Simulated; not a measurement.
All numbers below come from an electronic-structure code, DFT PBE, scalar-relativistic, plane waves, PAW. All cells share a 420 eV cutoff and Γ-centred k meshes spaced at most about 0.3 Å⁻¹ (about 0.25 or finer for metals, 2π included). No spin polarisation.

Each guess is relaxed in cell and atoms at zero pressure, on a coarse mesh first where it starts far from rest and then on a converged one. The steps can't lower the symmetry of the start, but it can rise. Energies are static (0 K, no zero-point motion).

Two unrelaxed guesses for Lu₂AlN₃:

A.

```yaml
crystal:
  lattice:
    - [4.36991, 0.00000, 0.00000]
    - [-2.18496, 3.78446, 0.00000]
    - [0.00000, 0.00000, 6.78027]
  atoms:
    - { symbol: Lu, position: [0.00000, 0.00000, 0.34057] }
    - { symbol: Lu, position: [0.00000, 0.00000, 0.65943] }
    - { symbol: Al, position: [0.33333, 0.66667, 0.00000] }
    - { symbol: N, position: [0.00000, 0.00000, 0.86860] }
    - { symbol: N, position: [0.00000, 0.00000, 0.13140] }
    - { symbol: N, position: [0.66667, 0.33333, 0.50000] }
```

B.

```yaml
crystal:
  lattice:
    - [5.81354, 0.00000, 0.00000]
    - [-2.90677, 5.03467, 0.00000]
    - [0.00000, 0.00000, 3.89416]
  atoms:
    - { symbol: Lu, position: [0.33333, 0.66667, 0.50000] }
    - { symbol: Lu, position: [0.66667, 0.33333, 0.50000] }
    - { symbol: Al, position: [0.00000, 0.00000, 0.00000] }
    - { symbol: N, position: [0.33333, 0.66667, 0.00000] }
    - { symbol: N, position: [0.66667, 0.33333, 0.00000] }
    - { symbol: N, position: [0.00000, 0.00000, 0.50000] }
```

Task: Which guess leads to the lower structure, and by how much?

Result: A ends lower, by 0.77 eV/atom. A: P-6m2 at 18.7 Å³/atom → P-6m2 at 13.9 Å³/atom; B: P6/mmm at 19.0 Å³/atom → P6/mmm at 14.2 Å³/atom. Counting N atoms around Al and Lu (those within 1.25 times the shortest such distance or 1.15 times the sum of covalent radii; a plus sign parts nearer from farther groups), the end of A has Lu 1+3, Al 6 and the end of B has Lu 2+3, Al 2. The end of A holds N–N pairs (shortest 1.54 Å); in the end of B the shortest N–N distance is 2.80 Å. End of A. Conventional cell: a = 3.318 Å, c = 8.731 Å. Lu has 1 N at 2.13 Å and 3 N at 2.41 Å; Al has 6 N at 2.07 Å; N on a site of symmetry 3m is surrounded by 1 N at 1.54 Å, 3 Al at 2.07 Å and 1 Lu at 2.13 Å; 1 more site not described. End of B. Conventional cell: a = 4.844 Å, c = 4.204 Å. Lu is surrounded by 2 N at 2.10 Å, 3 Lu at 2.80 Å and 3 N at 2.80 Å; Al has 2 N at 2.10 Å; N on a site of symmetry -6m2 is surrounded by 2 Lu at 2.10 Å; 1 more site not described.

Ends held by symmetry can be saddle points. Neither end is the lowest form computed: that has space group R-3m (No. 166) and lies 0.33 eV/atom below the better end. Some candidate types were left out of the draw beforehand, so a known form may be missing.
